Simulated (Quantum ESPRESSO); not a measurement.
# NbW (Fm-3m) in Quantum ESPRESSO: a series of runs

One crystal, NbW, is run at these levels: LDA; tasks: Wannier functions.

Everything below comes from runs of Quantum ESPRESSO 7.5. Logs are shortened: lines on timing, memory, paths and dates and some standing lists are left out, and cuts for length are marked.

## Step 1: The crystal as given

The structure is cubic, space group Fm-3m (No. 225). The conventional cell has a = 5.359 Å, b = 5.359 Å, c = 5.359 Å, α = 90.00°, β = 90.00°, γ = 90.00°. Nb (site symmetry m-3m) has 6 W at 2.68 Å as nearest neighbours. W (site symmetry m-3m) is surrounded by 6 Nb at 2.68 Å.

The cell was built by a generator and needn't be a form met in nature.

## Step 2: Wannier functions, LDA

pw.in reads:

```
&CONTROL
  calculation = 'scf'
  prefix = 'pwscf'
  outdir = './tmp'
  pseudo_dir = './pseudo'
  tprnfor = .true.
  tstress = .true.
  disk_io = 'low'
/
&SYSTEM
  ibrav = 0
  nat = 2
  ntyp = 2
  ecutwfc = 56
  ecutrho = 448
  nbnd = 21
  occupations = 'smearing'
  smearing = 'fd'
  degauss = 0.00367493
/
&ELECTRONS
  conv_thr = 4d-10
  electron_maxstep = 120
  mixing_beta = 0.5
/
ATOMIC_SPECIES
Nb    92.9064 nb_lda_v1.uspp.F.UPF
W    183.8400 w_lda_v1.2.uspp.F.UPF
CELL_PARAMETERS bohr
   0.0000000000    5.0632187948    5.0632187948
   5.0632187948    0.0000000000    5.0632187948
   5.0632187948    5.0632187948    0.0000000000
ATOMIC_POSITIONS bohr
Nb     0.0000000000    0.0000000000    0.0000000000
W      5.0632187948    5.0632187948    5.0632187948
K_POINTS automatic
7 7 7 0 0 0
```

nscf.in reads:

```
&CONTROL
  calculation = 'nscf'
  prefix = 'pwscf'
  outdir = './tmp'
  pseudo_dir = './pseudo'
  disk_io = 'low'
/
&SYSTEM
  ibrav = 0
  nat = 2
  ntyp = 2
  ecutwfc = 56
  ecutrho = 448
  nbnd = 37
  occupations = 'smearing'
  smearing = 'fd'
  degauss = 0.00367493
  nosym = .true.
  noinv = .true.
/
&ELECTRONS
  conv_thr = 1d-09
  electron_maxstep = 120
  mixing_beta = 0.5
  diago_full_acc = .true.
  startingwfc = 'random'
/
ATOMIC_SPECIES
Nb    92.9064 nb_lda_v1.uspp.F.UPF
W    183.8400 w_lda_v1.2.uspp.F.UPF
CELL_PARAMETERS bohr
   0.0000000000    5.0632187948    5.0632187948
   5.0632187948    0.0000000000    5.0632187948
   5.0632187948    5.0632187948    0.0000000000
ATOMIC_POSITIONS bohr
Nb     0.0000000000    0.0000000000    0.0000000000
W      5.0632187948    5.0632187948    5.0632187948
K_POINTS crystal
125
  0.00000000   0.00000000   0.00000000 8.00000000e-03
  0.00000000   0.00000000   0.20000000 8.00000000e-03
  0.00000000   0.00000000   0.40000000 8.00000000e-03
  0.00000000   0.00000000   0.60000000 8.00000000e-03
  0.00000000   0.00000000   0.80000000 8.00000000e-03
  0.00000000   0.20000000   0.00000000 8.00000000e-03
[... 117 lines left out ...]
  0.80000000   0.80000000   0.60000000 8.00000000e-03
  0.80000000   0.80000000   0.80000000 8.00000000e-03
```

pw2wan.in reads:

```
&INPUTPP
  prefix = 'pwscf'
  outdir = './tmp'
  seedname = 'w'
  write_mmn = .true.
  write_amn = .true.
/
```

bands.in reads:

```
&CONTROL
  calculation = 'bands'
  prefix = 'pwscf'
  outdir = './tmp'
  pseudo_dir = './pseudo'
  disk_io = 'low'
/
&SYSTEM
  ibrav = 0
  nat = 2
  ntyp = 2
  ecutwfc = 56
  ecutrho = 448
  nbnd = 37
  occupations = 'smearing'
  smearing = 'fd'
  degauss = 0.00367493
/
&ELECTRONS
  conv_thr = 1d-08
  electron_maxstep = 120
  mixing_beta = 0.5
  diago_full_acc = .true.
  startingwfc = 'random'
/
ATOMIC_SPECIES
Nb    92.9064 nb_lda_v1.uspp.F.UPF
W    183.8400 w_lda_v1.2.uspp.F.UPF
CELL_PARAMETERS bohr
   0.0000000000    5.0632187948    5.0632187948
   5.0632187948    0.0000000000    5.0632187948
   5.0632187948    5.0632187948    0.0000000000
ATOMIC_POSITIONS bohr
Nb     0.0000000000    0.0000000000    0.0000000000
W      5.0632187948    5.0632187948    5.0632187948
K_POINTS crystal
61
  0.00000000   0.00000000   0.00000000 1
  0.05555600   0.00000000   0.05555600 1
  0.11111100   0.00000000   0.11111100 1
  0.16666700   0.00000000   0.16666700 1
  0.22222200   0.00000000   0.22222200 1
  0.27777800   0.00000000   0.27777800 1
[... 53 lines left out ...]
  0.54166700   0.08333300   0.54166700 1
  0.50000000   0.00000000   0.50000000 1
```

w.win reads:

```
num_wann = 18
num_bands = 29
guiding_centres = true
dis_froz_max = 20.09
dis_num_iter = 600
dis_mix_ratio = 0.5
dis_conv_tol = 1.0d-9
num_iter = 1200
search_shells = 100
kmesh_tol = 1.0d-4
conv_tol = 1.0d-8
conv_window = 4
num_print_cycles = 200
fermi_energy = 17.0871
bands_plot = true
write_hr = true
mp_grid = 5 5 5
exclude_bands = 1-8
begin projections
Nb: s;p;d
W: s;p;d
end projections
begin unit_cell_cart
ang
  0.0000000000   2.6793400000   2.6793400000
  2.6793400000   0.0000000000   2.6793400000
  2.6793400000   2.6793400000   0.0000000000
end unit_cell_cart
begin atoms_frac
Nb   0.0000000000   0.0000000000   0.0000000000
W    0.5000000000   0.5000000000   0.5000000000
end atoms_frac
begin kpoint_path
G   0.0000000000   0.0000000000   0.0000000000  X   0.5000000000   0.0000000000   0.5000000000
X   0.5000000000   0.0000000000   0.5000000000  W   0.5000000000   0.2500000000   0.7500000000
W   0.5000000000   0.2500000000   0.7500000000  K   0.3750000000   0.3750000000   0.7500000000
K   0.3750000000   0.3750000000   0.7500000000  G   0.0000000000   0.0000000000   0.0000000000
G   0.0000000000   0.0000000000   0.0000000000  L   0.5000000000   0.5000000000   0.5000000000
L   0.5000000000   0.5000000000   0.5000000000  U   0.6250000000   0.2500000000   0.6250000000
U   0.6250000000   0.2500000000   0.6250000000  W   0.5000000000   0.2500000000   0.7500000000
W   0.5000000000   0.2500000000   0.7500000000  L   0.5000000000   0.5000000000   0.5000000000
L   0.5000000000   0.5000000000   0.5000000000  K   0.3750000000   0.3750000000   0.7500000000
U   0.6250000000   0.2500000000   0.6250000000  X   0.5000000000   0.0000000000   0.5000000000
end kpoint_path
bands_num_points = 9
begin kpoints
  0.00000000   0.00000000   0.00000000
  0.00000000   0.00000000   0.20000000
  0.00000000   0.00000000   0.40000000
  0.00000000   0.00000000   0.60000000
  0.00000000   0.00000000   0.80000000
  0.00000000   0.20000000   0.00000000
[... 117 lines left out ...]
  0.80000000   0.80000000   0.60000000
  0.80000000   0.80000000   0.80000000
end kpoints
```

Potentials or basis: GBRV 1.5 LDA.

Run with:

```console
OMP_NUM_THREADS=1 pw.x -in pw.in > pw.out
OMP_NUM_THREADS=1 pw.x -in nscf.in > nscf.out
wannier90.x -pp w
OMP_NUM_THREADS=1 pw2wannier90.x -in pw2wan.in > pw2wan.out
wannier90.x w
OMP_NUM_THREADS=1 pw.x -in bands.in > bands.out
```

pw.out:

```text
This program is part of the open-source Quantum ESPRESSO suite
     for quantum simulation of materials; please cite
[... 9 lines left out ...]
     --------------------
     sticks:   dense  smooth     PW     G-vecs:    dense   smooth      PW
     Sum        1585     793    241                41559    14649    2445

     Using Slab Decomposition

     bravais-lattice index     =            0
     lattice parameter (alat)  =       7.1605  a.u.
     unit-cell volume          =     259.6032 (a.u.)^3
     number of atoms/cell      =            2
     number of atomic types    =            2
     number of electrons       =        27.00
     number of Kohn-Sham states=           21
     kinetic-energy cutoff     =      56.0000  Ry
     charge density cutoff     =     448.0000  Ry
     scf convergence threshold =      4.0E-10
     mixing beta               =       0.5000
     number of iterations used =            8  plain     mixing
     Exchange-correlation= SLA  PZ   NOGX NOGC
                           (   1   1   0   0   0   0   0)

     celldm(1)=   7.160473  celldm(2)=   0.000000  celldm(3)=   0.000000
     celldm(4)=   0.000000  celldm(5)=   0.000000  celldm(6)=   0.000000

     crystal axes: (cart. coord. in units of alat)
               a(1) = (   0.000000   0.707107   0.707107 )
               a(2) = (   0.707107   0.000000   0.707107 )
               a(3) = (   0.707107   0.707107   0.000000 )

     reciprocal axes: (cart. coord. in units 2 pi/alat)
               b(1) = ( -0.707107  0.707107  0.707107 )
               b(2) = (  0.707107 -0.707107  0.707107 )
               b(3) = (  0.707107  0.707107 -0.707107 )

     PseudoPot. # 1 for Nb read from file:
     nb_lda_v1.uspp.F.UPF
     Pseudo is Ultrasoft + core correction, Zval = 13.0
     Generated by new atomic code, or converted to UPF format
     Using radial grid of  887 points,  6 beta functions with:
                l(1) =   0
                l(2) =   0
                l(3) =   1
                l(4) =   1
                l(5) =   2
                l(6) =   2
     Q(r) pseudized with  6 coefficients,  rinner =    1.000   1.000   1.000
                                                       1.000   1.000

     PseudoPot. # 2 for W  read from file:
     w_lda_v1.2.uspp.F.UPF
     Pseudo is Ultrasoft + core correction, Zval = 14.0
     Generated by new atomic code, or converted to UPF format
     Using radial grid of  923 points,  8 beta functions with:
                l(1) =   0
                l(2) =   0
                l(3) =   0
                l(4) =   1
                l(5) =   1
                l(6) =   2
                l(7) =   2
                l(8) =   3
     Q(r) pseudized with  6 coefficients,  rinner =    1.350   1.350   1.350
                                                       1.350   1.350   1.350
                                                       1.350

     atomic species   valence    mass     pseudopotential
     Nb               13.00    92.90640     Nb( 1.00)
     W                14.00   183.84000     W ( 1.00)

     48 Sym. Ops., with inversion, found

   Cartesian axes

     site n.     atom                  positions (alat units)
         1        Nb     tau(   1) = (   0.0000000   0.0000000   0.0000000  )
         2        W      tau(   2) = (   0.7071068   0.7071068   0.7071068  )

     number of k points=    20  Fermi-Dirac smearing, width (Ry)=  0.0037
                       cart. coord. in units 2pi/alat
        k(    1) = (   0.0000000   0.0000000   0.0000000), wk =   0.0058309
        k(    2) = (   0.1010153   0.1010153  -0.1010153), wk =   0.0466472
        k(    3) = (   0.2020305   0.2020305  -0.2020305), wk =   0.0466472
        k(    4) = (   0.3030458   0.3030458  -0.3030458), wk =   0.0466472
        k(    5) = (   0.2020305  -0.0000000   0.0000000), wk =   0.0349854
        k(    6) = (   0.3030458   0.1010153  -0.1010153), wk =   0.1399417
[... 12 lines left out ...]
        k(   19) = (  -0.1010153  -0.5050763   0.7071068), wk =   0.1399417
        k(   20) = (  -0.0000000  -0.4040610   0.6060915), wk =   0.1399417

     Dense  grid:    41559 G-vectors     FFT dimensions: (  50,  50,  50)

     Smooth grid:    14649 G-vectors     FFT dimensions: (  36,  36,  36)

     Initial potential from superposition of free atoms

     starting charge      26.8976, renormalised to      27.0000

     negative rho (up, down):  5.888E-02 0.000E+00
     Starting wfcs are   26 randomized atomic wfcs

     Self-consistent Calculation

     iteration #  1     ecut=    56.00 Ry     beta= 0.50
     Davidson diagonalization with overlap
     ethr =  1.00E-02,  avg # of iterations =  2.5

     negative rho (up, down):  6.119E-02 0.000E+00

     total energy              =    -277.01357947 Ry
     estimated scf accuracy    <       0.33139768 Ry

     iteration #  2     ecut=    56.00 Ry     beta= 0.50
     Davidson diagonalization with overlap
     ethr =  1.23E-03,  avg # of iterations =  2.5
[... 78 lines left out ...]
     iteration # 11     ecut=    56.00 Ry     beta= 0.50
     Davidson diagonalization with overlap
     ethr =  7.31E-12,  avg # of iterations =  1.1

     negative rho (up, down):  6.273E-02 0.000E+00

     End of self-consistent calculation

          k = 0.0000 0.0000 0.0000 (  1837 PWs)   bands (ev):

   -56.6604 -37.4438 -20.8922 -20.8922 -20.8922 -13.5345 -13.5345 -13.5345
    10.0281  13.5496  13.5496  13.8945  13.8945  13.8945  21.9084  21.9084
    21.9084  24.5608  24.6174  24.6174  28.7041

          k = 0.1010 0.1010-0.1010 (  1862 PWs)   bands (ev):

   -56.6600 -37.4436 -20.8950 -20.8907 -20.8907 -13.5675 -13.5504 -13.5504
    10.4965  13.8609  13.8609  13.8877  14.2005  14.2005  21.3009  21.4731
    21.4731  23.1513  23.1513  25.3534  26.8478
[... 7 lines left out ...]
          k = 0.3030 0.3030-0.3030 (  1838 PWs)   bands (ev):

   -56.6583 -37.4424 -20.9068 -20.8847 -20.8847 -13.6982 -13.6145 -13.6145
    13.2864  14.1161  16.0402  16.0402  16.3031  16.3031  18.5015  18.5015
    18.8761  18.9574  18.9574  20.7256  29.8279

          k = 0.2020-0.0000 0.0000 (  1844 PWs)   bands (ev):

   -56.6599 -37.4433 -20.8992 -20.8992 -20.8840 -13.5993 -13.5384 -13.5384
    10.6095  13.5293  13.7056  14.2175  14.4929  14.4929  21.0286  21.0286
    21.5005  21.9736  24.5689  25.6144  27.9098

          k = 0.3030 0.1010-0.1010 (  1844 PWs)   bands (ev):

   -56.6591 -37.4422 -20.9062 -20.9021 -20.8872 -13.6435 -13.5634 -13.5563
    11.5190  13.4182  14.1493  15.1132  15.2233  15.3525  19.3327  20.0078
    20.0082  21.5796  22.9065  25.1956  27.3134
[... 19 lines left out ...]
          k =-0.0000-0.2020 0.2020 (  1851 PWs)   bands (ev):

   -56.6594 -37.4430 -20.9066 -20.8925 -20.8831 -13.6198 -13.5832 -13.5428
    11.1889  13.7797  14.1204  14.5118  14.6116  15.0355  20.0333  20.8962
    20.9574  21.2859  22.0741  26.3464  27.4501

          k = 0.4041-0.0000 0.0000 (  1832 PWs)   bands (ev):

   -56.6586 -37.4403 -20.9152 -20.9152 -20.9084 -13.6478 -13.5455 -13.5455
    11.8736  12.8414  14.0818  15.9067  16.1743  16.1743  17.6590  19.5274
    19.5274  22.1256  24.4619  25.7330  25.7330

          k = 0.5051 0.1010-0.1010 (  1823 PWs)   bands (ev):

   -56.6580 -37.4386 -20.9377 -20.9190 -20.9168 -13.6272 -13.5690 -13.5615
    12.8032  12.8450  14.5524  16.0509  16.3405  17.3711  17.4310  18.6686
    19.3393  21.7554  22.2657  23.3071  26.3449

          k =-0.1010-0.5051 0.5051 (  1825 PWs)   bands (ev):

   -56.6577 -37.4384 -20.9529 -20.9150 -20.9058 -13.6321 -13.5923 -13.5810
    13.3001  14.1208  14.9449  15.5247  15.5364  17.3301  18.5733  18.6646
    20.0006  20.3540  20.7476  21.1608  26.6407

          k = 0.0000-0.4041 0.4041 (  1832 PWs)   bands (ev):

   -56.6579 -37.4398 -20.9434 -20.9051 -20.8903 -13.6703 -13.6148 -13.5610
    13.2377  14.2934  14.7361  16.1168  16.1772  16.9290  17.5046  18.2570
    19.5747  19.7140  20.0950  23.4548  26.6352

          k = 0.6061-0.0000 0.0000 (  1820 PWs)   bands (ev):

   -56.6577 -37.4363 -20.9703 -20.9284 -20.9284 -13.5919 -13.5494 -13.5494
    12.3792  12.9953  14.4144  15.4434  17.0137  18.2101  18.2101  18.8355
    18.8355  22.2521  23.0414  23.0414  24.3778

          k =-0.0000-0.6061 0.6061 (  1816 PWs)   bands (ev):

   -56.6576 -37.4362 -20.9771 -20.9265 -20.9235 -13.5749 -13.5741 -13.5631
    12.5905  13.5317  14.7541  15.0486  16.1313  17.9837  19.0610  19.3313
    19.7614  21.1814  21.5108  21.8856  25.3138

          k = 0.4041 0.2020 0.0000 (  1838 PWs)   bands (ev):

   -56.6584 -37.4407 -20.9238 -20.9081 -20.8937 -13.6564 -13.5950 -13.5508
    12.4061  13.3401  14.5885  15.9839  16.0023  16.3754  17.6575  18.8648
    19.6246  21.2145  21.3454  25.0400  26.6049

          k =-0.2020-0.4041 0.6061 (  1839 PWs)   bands (ev):

   -56.6579 -37.4394 -20.9346 -20.9249 -20.8901 -13.6562 -13.6044 -13.5730
    13.4876  13.7770  14.9720  15.5403  16.5043  17.1264  17.6668  18.3916
    19.5481  20.0229  20.4740  22.3168  26.9449
[... 7 lines left out ...]
          k =-0.0000-0.4041 0.6061 (  1834 PWs)   bands (ev):

   -56.6576 -37.4376 -20.9595 -20.9411 -20.8920 -13.6399 -13.5759 -13.5673
    13.5353  14.1907  14.4191  14.8008  16.3727  17.9104  17.9572  19.0291
    20.1142  20.4365  20.8636  21.3072  26.0970

     the Fermi energy is    17.0871 ev

!    total energy              =    -277.14844620 Ry
     estimated scf accuracy    <          9.1E-11 Ry
     smearing contrib. (-TS)   =      -0.00087098 Ry
     internal energy E=F+TS    =    -277.14757522 Ry

     The total energy is F=E-TS. E is the sum of the following terms:
     one-electron contribution =     -51.33379292 Ry
     hartree contribution      =      37.87271546 Ry
     xc contribution           =     -59.25750595 Ry
     ewald contribution        =    -204.42899182 Ry

     convergence has been achieved in  11 iterations

     negative rho (up, down):  6.273E-02 0.000E+00

     Forces acting on atoms (cartesian axes, Ry/au):

     atom    1 type  1   force =    -0.00000000   -0.00000000    0.00000000
     atom    2 type  2   force =     0.00000000    0.00000000   -0.00000000

     Total force =     0.000000     Total SCF correction =     0.000000

     Computing stress (Cartesian axis) and pressure

     negative rho (up, down):  6.273E-02 0.000E+00
          total   stress  (Ry/bohr**3)                   (kbar)     P=      -95.20
  -0.00064719   0.00000000   0.00000000          -95.20        0.00        0.00
   0.00000000  -0.00064719   0.00000000            0.00      -95.20        0.00
   0.00000000   0.00000000  -0.00064719            0.00        0.00      -95.20

=------------------------------------------------------------------------------=
   JOB DONE.
=------------------------------------------------------------------------------=
```

Wall time 6.1 min (1 thread of Intel Xeon Platinum 8375C at 2.90GHz (Ice Lake), shared host); peak memory 0.33 GiB.

What came out:

| Quantity | Value |
| --- | --- |
| Free energy | -3770.7967 eV |
| Pressure | -9.5 GPa |
| Band gap on the k mesh | none (metal or under the smearing width) |
| Total Wannier spread | 26.83 Å² over 18 functions |
| RMS miss of the Wannier bands | 0.007 eV |

Levels at the corners of the path, in eV from the Fermi level:
```
point  band 11  band 12  band 13  band 14  band 15  band 16
    Γ    -3.54    -3.19    -3.19    -3.19     4.82     4.82
    X    -2.62    -1.92     0.00     1.20     1.20     2.18
    W    -3.05    -2.39    -0.21     0.27     1.34     2.01
    K    -2.16    -1.79    -1.75     0.32     2.19     2.43
    Γ    -3.54    -3.19    -3.19    -3.19     4.82     4.82
    L    -0.70    -0.70    -0.39    -0.39     0.89     0.89
    U    -2.16    -1.79    -1.75     0.32     2.19     2.43
    W    -3.05    -2.39    -0.21     0.27     1.34     2.01
    L    -0.70    -0.70    -0.39    -0.39     0.89     0.89
    K    -2.16    -1.79    -1.75     0.32     2.19     2.43
    U    -2.16    -1.79    -1.75     0.32     2.19     2.43
    X    -2.62    -1.92     0.00     1.20     1.20     2.18
```

Wannier functions:
```tsv
function	nearest atom	distance (Å)	spread (Å²)	on-site energy from the reference level (eV)
1	1 Nb	1.00	1.91	9.48
2	1 Nb	1.11	1.89	9.87
3	1 Nb	1.15	1.87	10.01
4	1 Nb	0.32	1.42	4.04
5	1 Nb	0.01	1.01	3.66
6	1 Nb	1.01	1.91	9.51
7	1 Nb	0.31	1.41	3.91
8	1 Nb	0.02	1.03	3.83
9	1 Nb	0.12	1.14	4.74
10	2 W	0.82	1.60	5.96
11	2 W	0.87	1.53	5.16
12	2 W	0.91	1.68	6.45
13	2 W	0.86	1.53	5.08
14	2 W	0.66	1.58	5.02
15	2 W	0.03	1.09	2.78
16	2 W	0.63	1.57	5.03
17	2 W	0.65	1.57	4.90
18	2 W	0.04	1.10	2.49
```

Parts of the spread (Å²): invariant 20.70, diagonal 0.024, off-diagonal 6.11, total 26.83. Against the direct bands the interpolation misses by 7 meV (root mean square) and 25 meV at most, for states up to 1 eV over the reference level.

Caveat: the k mesh is coarse; spin-orbit coupling is left out, which moves the levels of the heavy elements; the Wannier minimisation didn't converge.

(Part 1 of 3 ends here.)
